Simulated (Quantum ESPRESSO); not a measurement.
# LiH (Fm-3m): zone-centre phonons, part 2 of 4

Aim: the zone-centre modes of LiH (Fm-3m).

Quantum ESPRESSO 7.5; DFT LDA, scalar-relativistic, plane waves, PseudoDojo norm-conserving pseudopotentials.

So far. Step 2 (A probe with smearing): A gap of 2.7 eV opens on this mesh, so the crystal is taken as an insulator; the start stands at -4.1 GPa. Step 4 (Ground state): The cell stands at -0.0030 GPa, close enough for phonons.

The database entry behind the starting cell differs from later determinations by our own check (the deuteride, about 0.2 % short), so it need not match the best structure at ambient conditions.

### 5. Linear response at Γ

At q = 0 one unit cell holds all displacements; symmetry groups them into irreducible representations that are solved one by one. The response to a field gives ε∞ and the Born charges, which polar modes need.

Contents of ph.in:

```
phonons
&inputph
   prefix = 'x'
   outdir = './tmp'
   fildyn = 'g.dyn'
   tr2_ph = 1.0d-18
   epsil = .true.
/
0.000000000000 0.000000000000 0.000000000000
```

Command:

```console
$ OMP_NUM_THREADS=1 mpirun -n 4 ph.x -nk 4 -in ph.in > ph.out
```

The program printed:

```text
[banners, grids, parts of the stress and lines that vanish by symmetry left out]
[banner, memory and clock lines left out]
Program PHONON v.7.5

     ./tmp/x.save/

     IMPORTANT: XC functional enforced from input :
     Exchange-correlation= PW
                           (   1   4   0   0   0   0   0)
     Any further DFT definition will be discarded
     Please, verify this is what you really want

     G-vector sticks info

     Reading collected, re-writing distributed wavefunctions in ./tmp/

     Number and degeneracy of irreps per q-point
       N         xq(1)         xq(2)         xq(3)   N irreps
       1   0.000000000   0.000000000   0.000000000       2
        3   3

     Calculation of q =    0.0000000   0.0000000   0.0000000

     phonons

     bravais-lattice index     =            2
     lattice parameter (alat)  =       7.3875  a.u.
     unit-cell volume          =     100.7928 (a.u.)^3
     number of atoms/cell      =            2
     number of atomic types    =            2
     kinetic-energy cut-off    =      81.0000  Ry
     charge density cut-off    =     324.0000  Ry
     convergence threshold     =      1.0E-18
     beta                      =       0.7000
     number of iterations used =            4
     Exchange-correlation= PW
                           (   1   4   0   0   0   0   0)

     celldm(1)=    7.38748  celldm(2)=    0.00000  celldm(3)=    0.00000
     celldm(4)=    0.00000  celldm(5)=    0.00000  celldm(6)=    0.00000

     crystal axes: (cart. coord. in units of alat)
               a(1) = ( -0.5000  0.0000  0.5000 )
               a(2) = (  0.0000  0.5000  0.5000 )
               a(3) = ( -0.5000  0.5000  0.0000 )

     reciprocal axes: (cart. coord. in units 2 pi/alat)
               b(1) = ( -1.0000 -1.0000  1.0000 )
               b(2) = (  1.0000  1.0000  1.0000 )
               b(3) = ( -1.0000  1.0000 -1.0000 )

     Atoms inside the unit cell:

     Cartesian axes

     site n.  atom      mass           positions (alat units)
        1  Li      6.9400   tau(    1) = (    0.00000    0.00000    0.00000  )
        2  H       1.0080   tau(    2) = (   -0.50000    0.50000    0.50000  )

     Computing dynamical matrix for
                    q = (   0.0000000   0.0000000   0.0000000 )

     49 Sym.Ops. (with q -> -q+G )

     G cutoff =  447.8972  (   9841 G-vectors)     FFT grid: ( 30, 30, 30)
     number of k points=    72
                       cart. coord. in units 2pi/alat
        k(    1) = (   0.0000000   0.0000000   0.0000000), wk =   0.0011574
        k(    2) = (  -0.0833333   0.0833333  -0.0833333), wk =   0.0092593
        k(    3) = (  -0.1666667   0.1666667  -0.1666667), wk =   0.0092593
        [... further k-points left out ...]

     PseudoPot. # 1 for Li read from file:
     ./pseudo/Li.upf
     Pseudo is Norm-conserving, Zval =  3.0
     Using radial grid of 1944 points,  4 beta functions with:
                l(1) =   0
                l(2) =   0
                l(3) =   1
                l(4) =   1

     PseudoPot. # 2 for H  read from file:
     ./pseudo/H.upf
     Pseudo is Norm-conserving, Zval =  1.0
     Using radial grid of 1180 points,  3 beta functions with:
                l(1) =   0
                l(2) =   0
                l(3) =   1

     Mode symmetry, O_h (m-3m)  point group:

     Electric field:
     Dielectric constant
     Born effective charges as d Force / d E

     Atomic displacements:
     There are    2 irreducible representations

     Representation     1      3 modes -  To be done

     Representation     2      3 modes -  To be done

     Alpha used in Ewald sum =   2.8000

     Electric Fields Calculation

      iter #   1   av.it.:   4.5
      thresh= 1.000E-02 alpha_mix =  0.700 |ddv_scf|^2 =  1.300E-08

      iter #   2   av.it.:   7.5
      thresh= 1.140E-05 alpha_mix =  0.700 |ddv_scf|^2 =  6.195E-10

      iter #   3   av.it.:   7.6
      thresh= 2.489E-06 alpha_mix =  0.700 |ddv_scf|^2 =  4.568E-12

      iter #   4   av.it.:   7.5
      thresh= 2.137E-07 alpha_mix =  0.700 |ddv_scf|^2 =  9.246E-15

      iter #   5   av.it.:   8.0
      thresh= 9.616E-09 alpha_mix =  0.700 |ddv_scf|^2 =  1.253E-17

      iter #   6   av.it.:   8.0
      thresh= 3.540E-10 alpha_mix =  0.700 |ddv_scf|^2 =  1.882E-19

     End of electric fields calculation

          Dielectric constant in cartesian axis

          (       5.009663328       0.000000000       0.000000000 )
          (       0.000000000       5.009663328      -0.000000000 )
          (       0.000000000      -0.000000000       5.009663328 )

          Effective charges (d Force / dE) in cartesian axis without acoustic sum rule applied (asr)

           atom    1  Li    Mean Z*:        1.02662
      Ex  (        1.02662        0.00000        0.00000 )
      Ey  (        0.00000        1.02662       -0.00000 )
      Ez  (        0.00000       -0.00000        1.02662 )
           atom    2  H     Mean Z*:       -1.02747
      Ex  (       -1.02747       -0.00000        0.00000 )
      Ey  (       -0.00000       -1.02747       -0.00000 )
      Ez  (        0.00000       -0.00000       -1.02747 )

          Effective charges Sum: Mean:       -0.00085
             -0.00085       -0.00000        0.00000
             -0.00000       -0.00085       -0.00000
              0.00000       -0.00000       -0.00085

          Effective charges (d Force / dE) in cartesian axis with asr applied:
           atom    1  Li    Mean Z*:        1.02704
      E*x (        1.02704        0.00000        0.00000 )
      E*y (        0.00000        1.02704        0.00000 )
      E*z (       -0.00000       -0.00000        1.02704 )
           atom    2  H     Mean Z*:       -1.02704
      E*x (       -1.02704       -0.00000        0.00000 )
      E*y (       -0.00000       -1.02704       -0.00000 )
      E*z (        0.00000        0.00000       -1.02704 )

     Representation #   1 modes #   1   2   3

     Self-consistent Calculation

      iter #   1   av.it.:   4.0
      thresh= 1.000E-02 alpha_mix =  0.700 |ddv_scf|^2 =  7.714E-09

      iter #   2   av.it.:   7.9
      thresh= 8.783E-06 alpha_mix =  0.700 |ddv_scf|^2 =  3.167E-10

      iter #   3   av.it.:   8.0
      thresh= 1.780E-06 alpha_mix =  0.700 |ddv_scf|^2 =  6.408E-13

      iter #   4   av.it.:   8.2
      thresh= 8.005E-08 alpha_mix =  0.700 |ddv_scf|^2 =  3.426E-15

      iter #   5   av.it.:   8.0
      thresh= 5.853E-09 alpha_mix =  0.700 |ddv_scf|^2 =  2.087E-17

      iter #   6   av.it.:   8.1
      thresh= 4.569E-10 alpha_mix =  0.700 |ddv_scf|^2 =  2.180E-19

     End of self-consistent calculation

     Convergence has been achieved

     Representation #   2 modes #   4   5   6

     Self-consistent Calculation

      iter #   1   av.it.:   5.5
      thresh= 1.000E-02 alpha_mix =  0.700 |ddv_scf|^2 =  3.178E-07

      iter #   2   av.it.:   8.2
      thresh= 5.637E-05 alpha_mix =  0.700 |ddv_scf|^2 =  1.214E-08

      iter #   3   av.it.:   8.3
      thresh= 1.102E-05 alpha_mix =  0.700 |ddv_scf|^2 =  1.707E-11

      iter #   4   av.it.:   7.9
      thresh= 4.132E-07 alpha_mix =  0.700 |ddv_scf|^2 =  8.265E-14

      iter #   5   av.it.:   8.1
      thresh= 2.875E-08 alpha_mix =  0.700 |ddv_scf|^2 =  9.271E-16

      iter #   6   av.it.:   8.2
      thresh= 3.045E-09 alpha_mix =  0.700 |ddv_scf|^2 =  2.406E-18

      iter #   7   av.it.:   7.6
      thresh= 1.551E-10 alpha_mix =  0.700 |ddv_scf|^2 =  3.400E-22

     End of self-consistent calculation

     Convergence has been achieved

     Number of q in the star =    1
     List of q in the star:
          1   0.000000000   0.000000000   0.000000000

          Dielectric constant in cartesian axis

          (       5.009663328       0.000000000       0.000000000 )
          (       0.000000000       5.009663328      -0.000000000 )
          (       0.000000000      -0.000000000       5.009663328 )

          Effective charges (d Force / dE) in cartesian axis without acoustic sum rule applied (asr)

           atom    1  Li    Mean Z*:        1.02662
      Ex  (        1.02662        0.00000        0.00000 )
      Ey  (        0.00000        1.02662       -0.00000 )
      Ez  (        0.00000       -0.00000        1.02662 )
           atom    2  H     Mean Z*:       -1.02747
      Ex  (       -1.02747       -0.00000        0.00000 )
      Ey  (       -0.00000       -1.02747       -0.00000 )
      Ez  (        0.00000       -0.00000       -1.02747 )

          Effective charges Sum: Mean:       -0.00085
             -0.00085       -0.00000        0.00000
             -0.00000       -0.00085       -0.00000
              0.00000       -0.00000       -0.00085

          Effective charges (d Force / dE) in cartesian axis with asr applied:
           atom    1  Li    Mean Z*:        1.02704
      E*x (        1.02704        0.00000        0.00000 )
      E*y (        0.00000        1.02704        0.00000 )
      E*z (       -0.00000       -0.00000        1.02704 )
           atom    2  H     Mean Z*:       -1.02704
      E*x (       -1.02704       -0.00000        0.00000 )
      E*y (       -0.00000       -1.02704       -0.00000 )
      E*z (        0.00000        0.00000       -1.02704 )

     Diagonalizing the dynamical matrix

     q = (    0.000000000   0.000000000   0.000000000 )

 **************************************************************************
     freq (    1) =       0.034658 [THz] =       1.156059 [cm-1]
     freq (    2) =       0.034658 [THz] =       1.156059 [cm-1]
     freq (    3) =       0.034658 [THz] =       1.156059 [cm-1]
     freq (    4) =      19.405585 [THz] =     647.300633 [cm-1]
     freq (    5) =      19.405585 [THz] =     647.300633 [cm-1]
     freq (    6) =      19.405585 [THz] =     647.300633 [cm-1]
 **************************************************************************

     Mode symmetry, O_h (m-3m)  point group:

     freq (   1-   3) =          1.2  [cm-1]   --> T_1u G_15  G_4- I
     freq (   4-   6) =        647.3  [cm-1]   --> T_1u G_15  G_4- I
```

It took 12 s on 4 MPI ranks of Arm Neoverse V2, shared host.

Numbers from this step:

* miss of the charge sum rule: 8.50e-4 e
* largest acoustic frequency at the zone centre before the sum rule: 1.16 cm⁻¹
* highest optical zone-centre mode (no LO-TO term): 647.3 cm⁻¹
* lowest optical zone-centre mode: 647.3 cm⁻¹
* mean high-frequency dielectric constant: 5.010
* largest Born charge in size (third of the trace): 1.028 e

Born charge (rows field, columns displacement), before the sum rule (e), principal values of the symmetric part by kind of site:

| atom | atoms with these values | low | middle | high | mean |
| --- | --- | --- | --- | --- | --- |
| Li1 | 1 | 1.03 | 1.03 | 1.03 | 1.03 |
| H2 | 1 | -1.03 | -1.03 | -1.03 | -1.03 |

In full for Li1:

```
1.03 0.00 0.00
0.00 1.03 0.00
0.00 0.00 1.03
```

High-frequency dielectric tensor:

```
5.01 0.00 0.00
0.00 5.01 0.00
0.00 0.00 5.01
```

The acoustic modes at Γ come out as far as 1.2 cm⁻¹ from zero, where they should vanish, a small numerical error; the Born charges miss their sum rule by 8.5e-4 e, which is good.

### 6. Modes with the sum rule

A rigid shift of the crystal must cost nothing, but grids and finite bases break this; the acoustic sum rule is imposed before the matrix is diagonalised again. With Born charges the intensities follow, and the static dielectric tensor.

Contents of dynmat.in:

```
&input
   fildyn = 'g.dyn'
   asr = 'simple'
   fileig = 'dynmat.eig'
   lperm = .true.
/
```

Command:

```console
$ dynmat.x -in dynmat.in > dynmat.out
```

The program printed:

```text
[banner, memory and clock lines left out]
Program DYNMAT v.7.5

     Reading Dynamical Matrix from file g.dyn
     ...Force constants read
     ...epsilon and Z* read
     A direction for q was not specified:TO-LO splitting will be absent

     Polarizability (A^3 units)
     multiply by 0.427981 for Clausius-Mossotti correction
         4.765747    0.000000    0.000000
         0.000000    4.765747   -0.000000
         0.000000   -0.000000    4.765747

     IR activities are in (D/A)^2/amu units

# mode   [cm-1]    [THz]      IR
    1     -0.00   -0.0000    0.0000
    2     -0.00   -0.0000    0.0000
    3     -0.00   -0.0000    0.0000
    4    647.31   19.4058   27.6492
    5    647.31   19.4058   27.6492
    6    647.31   19.4058   27.6492

Electronic dielectric permittivity tensor (relative, adimensional)
         5.009663    0.000000    0.000000
         0.000000    5.009663   -0.000000
         0.000000   -0.000000    5.009663

 ... with zone-center polar mode contributions
        14.432511    0.000000    0.000000
         0.000000   14.432511    0.000000
         0.000000    0.000000   14.432511
```

Run time: 0.45 s. Hardware: 1 thread.

Read from the output:

| Quantity | Value |
| --- | --- |
| mean static dielectric constant | 14.43 |

Unit eigenvectors of the mass-weighted matrix after the sum rule; no LO-TO term. The modes at Γ (shares of kinetic energy by element, %):

| mode | frequency (cm⁻¹) | symmetry | Li % | H % |
| --- | --- | --- | --- | --- |
| 1 | 0.0 | acoustic | 87 | 13 |
| 2 | 0.0 | acoustic | 87 | 13 |
| 3 | 0.0 | acoustic | 87 | 13 |
| 4 | 647.3 | T1u | 13 | 87 |
| 5 | 647.3 | T1u | 13 | 87 |
| 6 | 647.3 | T1u | 13 | 87 |

Displacements in mode 6 (647.3 cm⁻¹), the largest set to 1:
```
Li1 -0.15  0.00  0.00
H2   1.00  0.00  0.00
```

Degenerate modes summed, no LO-TO term. Lines of the infrared spectrum (strongest = 100):

| position (cm⁻¹) | lines merged | label | IR intensity, relative |
| --- | --- | --- | --- |
| 647 | 3 | T1u | 100 |

Static dielectric tensor (ions relaxed, fixed cell):

```
14.43  0.00  0.00
 0.00 14.43  0.00
 0.00  0.00 14.43
```

The rule moves no optical mode by more than 0.1 cm⁻¹.

### 7. The LO-TO splitting (1 0 0)

A longitudinal polar mode sets up a macroscopic field that stiffens it; the term hangs on the direction from which q goes to zero.

Contents of dynmat.in:

```
&input
   fildyn = 'g.dyn'
   asr = 'simple'
   fileig = 'dynmat.eig'
   q(1) = 1.0
   q(2) = 0.0
   q(3) = 0.0
/
```

Command:

```console
$ dynmat.x -in dynmat.in > dynmat.out
```

The program printed:

```text
[banner, memory and clock lines left out]
Program DYNMAT v.7.5

     Reading Dynamical Matrix from file g.dyn
     ...Force constants read
     ...epsilon and Z* read

     Polarizability (A^3 units)
     multiply by 0.427981 for Clausius-Mossotti correction
         4.765747    0.000000    0.000000
         0.000000    4.765747   -0.000000
         0.000000   -0.000000    4.765747

     IR activities are in (D/A)^2/amu units

# mode   [cm-1]    [THz]      IR
    1     -0.00   -0.0000    0.0000
    2     -0.00   -0.0000    0.0000
    3      0.00    0.0000    0.0000
    4    647.31   19.4058   27.6492
    5    647.31   19.4058   27.6492
    6   1098.69   32.9380   27.6492
```

Run time: 0.45 s. Hardware: 1 thread.

Numbers from this step:

| Property | Result |
| --- | --- |
| highest mode moved by the LO-TO term | 1099 cm⁻¹ |

Zone-centre frequencies as printed; negative means imaginary. Modes:

| mode | frequency (cm⁻¹) |
| --- | --- |
| 1 | 0 |
| 2 | 0 |
| 3 | 0 |
| 4 | 647.3 |
| 5 | 647.3 |
| 6 | 1099 |

The field moves one mode, from 647 to 1099 cm⁻¹; the others stay.

### 8. Ground state, volume × 0.94

Bonds stiffen under compression, so frequencies follow the volume; the atoms are not relaxed anew.

Contents of scf.in:

```
&control
   calculation = 'scf'
   prefix = 'x'
   outdir = './tmp'
   pseudo_dir = './pseudo'
   tprnfor = .true.
   tstress = .true.
/
&system
   ibrav = 2
   celldm(1) = 7.23667607
   nat = 2
   ntyp = 2
   ecutwfc = 81.0
   occupations = 'fixed'
   nbnd = 4
/
&electrons
   conv_thr = 1.0d-12
   mixing_beta = 0.7
   electron_maxstep = 100
/
ATOMIC_SPECIES
 Li      6.9400  Li.upf
 H       1.0080  H.upf
ATOMIC_POSITIONS crystal
 Li     0.000000000   0.000000000   0.000000000
 H      0.500000000   0.500000000   0.500000000
K_POINTS automatic
 12 12 12 0 0 0
```

Command:

```console
$ OMP_NUM_THREADS=1 mpirun -n 4 pw.x -nk 4 -in scf.in > scf.out
```

The program printed:

```text
[banners, grids, parts of the stress and lines that vanish by symmetry left out]
[banner, memory and clock lines left out]
Program PWSCF v.7.5

[...]
kinetic-energy cutoff     =      81.0000  Ry
     charge density cutoff     =     324.0000  Ry
     scf convergence threshold =      1.0E-12
[...]
Exchange-correlation= SLA  PW   NOGX NOGC
                           (   1   4   0   0   0   0   0)
[...]
48 Sym. Ops., with inversion, found
[...]
number of k points=    72
[...]
End of self-consistent calculation
[...]
highest occupied, lowest unoccupied level (ev):     1.4050    3.8802
!    total energy              =     -15.44953910 Ry
[...]
convergence has been achieved in   8 iterations
[...]
atom    1 type  1   force =    -0.00000000   -0.00000000    0.00000000
     atom    2 type  2   force =     0.00000000    0.00000000   -0.00000000
     Total force =     0.000000     Total SCF correction =     0.000000
[...]
total   stress  (Ry/bohr**3)                   (kbar)     P=       27.85
[...]
XML data file, charge density, pseudopotentials, collected wavefunctions
```

It took 1.7 s on 4 MPI ranks; 6.4 s of CPU time.

Numbers from this step:

```
volume per atom   : 7.020 Å³
pressure          : 2.785 GPa
gap on the k-mesh : 2.475 eV
```

(Continued in part 3 of 4.)

[Host names and launcher messages were left out of these logs when they were recorded.]

[Logs are printed without paths, hosts, clocks, repeated set-up lines and the standing remarks that a program may print on its own settings, such as how far it seeks lower states.]

[Hosts, paths, dates, database ids (printed as entryN), source tags and the programs' standing remarks are cut or masked in the printed files.]
